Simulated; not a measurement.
Single points with PBE, PAW, spin-restricted, at the geometries given.

Question: Rank them by the largest positive Bader charge, smallest first.
A.
LaBr2 (420 eV, 7×7×7 mesh on the cell that ran, as a rule the primitive one, fermi-dirac 0.1 eV)
Space group Fd-3m:1 (No. 227). a = 8.844 Å, b = 8.844 Å, c = 8.844 Å, α = 90.00°, β = 90.00°, γ = 90.00°
```tsv
atom	site	symmetry	x	y	z
La	8b	-43m	0.0000	0.0000	0.5000
Br	16c	.-3m	0.1250	0.1250	0.1250
```
B.
LiAuF6 (420 eV, 6×6×6 mesh on the cell that ran, as a rule the primitive one, fermi-dirac 0.1 eV)
```
Li Au F
1.0
     2.55653    4.42805    0.00000
    -2.55653    4.42805    0.00000
    -2.55653    1.47601    4.58829
Li Au F
1 1 6
Direct
  0.50000 0.00000 0.50000
  0.00000 0.00000 0.00000
  0.23800 0.12480 0.76090
  0.63720 0.47710 0.76090
  0.88570 0.87630 0.76090
  0.76200 0.87520 0.23910
  0.36280 0.52290 0.23910
  0.11430 0.12370 0.23910
```
C.
Au (420 eV, 14×14×14 mesh on the cell that ran, as a rule the primitive one, fermi-dirac 0.1 eV)
Space group Im-3m (No. 229). a = 3.384 Å, b = 3.384 Å, c = 3.384 Å, α = 90.00°, β = 90.00°, γ = 90.00°
| atom | site | symmetry | x | y | z |
| --- | --- | --- | --- | --- | --- |
| Au | 2a | m-3m | 0.0000 | 0.0000 | 0.0000 |

Answer: C (+0.00 e), A (+1.33 e), B (+2.19 e).

Origins: Au, a known structure type with other elements, at an estimated volume; LaBr2, a known structure type with other elements, at an estimated volume; LiAuF6, a known structure type with other elements, at an estimated volume. Caveats for one or more cells: many states at the Fermi level without spin polarisation, so a magnetic state may lie lower; no spin-orbit coupling, which can shift this gap by tenths of an eV.

Run times: 3 timed runs behind this took 5.9 to 66 s of wall time each, on one thread (processor not recorded). The program was a development build.
